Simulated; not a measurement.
Level of theory: DFT PBE, scalar-relativistic, plane waves, PAW. All cells share a 420 eV cutoff and Γ-centred k meshes spaced about 0.3 Å⁻¹ or finer (0.25 for metals, 2π included). No spin polarisation.

All energies are static (0 K, no zero-point motion).

Two relaxed structures of Cs3Tl3N2:

A. Space group Pmmm (No. 47), orthorhombic, a = 5.711 Å, b = 5.848 Å, c = 13.389 Å. Around Cs on a site of symmetry mm2 lie 4 Tl at 4.08–4.12 Å and 2 Cs at 4.74 Å; around Cs on a site of symmetry mmm lie 4 N at 2.98 Å, 4 Tl at 4.09 Å and 4 Cs at 4.74 Å; Tl on its first site has 4 Cs at 4.08 Å and 4 Tl at 4.09 Å; Tl on its second site has 4 N at 2.91 Å and 4 Cs at 4.09 Å; N has 1 N at 1.17 Å, 2 Tl at 2.91 Å and 2 Cs at 2.98 Å; 1 more site not described.

B. Space group P-62m (No. 189), hexagonal, a = 7.562 Å, c = 5.622 Å. Cs is surrounded by 6 Tl at 3.69–3.82 Å, 4 N at 3.78 Å and 6 Cs at 4.33–4.38 Å; around Tl lie 2 N at 2.45 Å and 6 Cs at 3.69–3.82 Å; N is surrounded by 3 Tl at 2.45 Å and 6 Cs at 3.78 Å.

**Question.** Which would you expect to be lower, and how large is the difference?

**Answer.** A is lower, by 236 meV/atom. A has space group Pmmm (No. 47), 55.9 Å³/atom and no gap on its mesh; B has space group P-62m (No. 189), 34.8 Å³/atom and no gap. The shortest distance is 1.17 Å (N–N) in A and 2.45 Å (Tl–N) in B. A holds N–N pairs (shortest 1.17 Å); in B the shortest N–N distance is 4.37 Å. The lower one is the more open, so pressure narrows the difference. Even the lower one lies +0.23 eV/atom against the reference forms of the elements (uncorrected), so neither is stable at this level. Both come from trial cells of a structure search, whose lowest cell (R-3m, 44.6 Å³/atom) lies 31 meV/atom below the lower of the two.

These runs have no spin–orbit coupling, which can matter for Tl. A magnetic state wasn't ruled out in cells without spin, among them Pmmm. Cells relaxed within their symmetry can be saddle points. Some structure types and database cells were kept out of the candidates from the start, so a known form may be missing.

Time and hardware: 3 of the runs behind this (PBE cell relaxation; inputs of 8 atoms) needed 3.4 to 6.1 min of wall time each, on one thread of Arm Neoverse V1. Launch command: `dft run input.yaml --threads 1 --pin off --max-ram 2560MiB --backend cpu --events-out ev --progress --plain --runs-dir out`. The hosts were shared with other jobs. The program was a development build.
